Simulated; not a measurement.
Level of theory: DFT PBE, scalar-relativistic, plane waves, PAW. All cells share a 420 eV cutoff and Γ-centred k meshes spaced about 0.3 Å⁻¹ or finer (0.25 for metals, 2π included). No spin polarisation.

These are static total energies at zero pressure.

Two relaxed structures of SiGe₆:

A.

```xyz
14
Lattice="5.3453 3.0861 3.2961 -5.3453 3.0861 3.2961 0.0000 -6.1723 3.2961" Properties=species:S:1:pos:R:3 pbc="T T T"
Si    0.0000    0.0000    1.1892
Si    0.0000    0.0000    8.6991
Ge   -0.7528    2.2049    5.3743
Ge   -0.7497    2.1660    7.8642
Ge    0.7528   -2.2049    4.5140
Ge    0.7497   -2.1660    2.0240
Ge    1.5331    1.7544    4.5140
Ge    1.5010    1.7323    2.0240
Ge   -1.5331   -1.7544    5.3743
Ge   -1.5010   -1.7323    7.8642
Ge    2.2859   -0.4505    5.3743
Ge    2.2507   -0.4337    7.8642
Ge   -2.2859    0.4505    4.5140
Ge   -2.2507    0.4337    2.0240
```

B.

```xyz
7
Lattice="2.5025 -4.8369 0.0000 2.5025 4.8369 0.0000 0.0000 0.0000 5.8284" Properties=species:S:1:pos:R:3 pbc="T T T"
Si    2.5025    0.0000    2.9142
Ge    2.5025    1.9791    4.5276
Ge    2.5025   -1.9791    4.5276
Ge    2.5025   -1.9791    1.3008
Ge    2.5025    1.9791    1.3008
Ge    0.0000    0.0000    4.2674
Ge    0.0000    0.0000    1.5610
```

Question: Which form is favoured at zero pressure, and by what margin per atom?

Answer: A is lower, by 0.30 eV/atom. A has Si and Ge ordered on diamond sites, space group R-3 (No. 148), 23.3 Å³/atom and a gap of 0.06 eV on its mesh; B has space group Cmmm (No. 65), 20.2 Å³/atom and no gap. Counting Ge atoms around Si (those within 1.25 times the shortest such distance or 1.15 times the sum of covalent radii, 1.27 where that leaves under three; a plus sign parts nearer from farther groups), A has Si 3 and B has Si 4+4. The lower one is the more open, so pressure narrows the difference. In A, around Si lie 1 Si at 2.38 Å and 3 Ge at 2.44 Å; Ge on its first site is surrounded by 4 Ge at 2.48–2.49 Å; Ge on its second site is surrounded by 1 Si at 2.44 Å and 3 Ge at 2.49 Å. In B, around Si lie 4 Ge at 2.55 Å and 4 Ge at 2.84 Å; Ge on a site of symmetry m has 1 Si at 2.55 Å, 3 Ge at 2.60–2.65 Å, 1 Ge at 2.87 Å and 3 Ge at 3.20–3.23 Å; Ge on a site of symmetry mm2 is surrounded by 1 Ge at 2.71 Å, 2 Si at 2.84 Å, 2 Ge at 2.87 Å and 5 Ge at 3.12–3.20 Å. Both come from trial cells of a structure search.

Small gaps are read on the mesh alone, and bands can cross between its points. With atoms moved at random, A came back. B had no clear such test and can be a saddle point.

Time and hardware: of two of the runs behind this (PBE cell relaxation; inputs of 7 to 14 atoms), the shorter took 6.9 min of wall time and the longer 7 min, on one thread of Arm Neoverse V2. Launch command: `dft run input.yaml --threads 1 --pin off --max-ram 2560MiB --backend cpu --events-out ev --progress --plain --runs-dir out`. The hosts were shared, and the program was a development build.
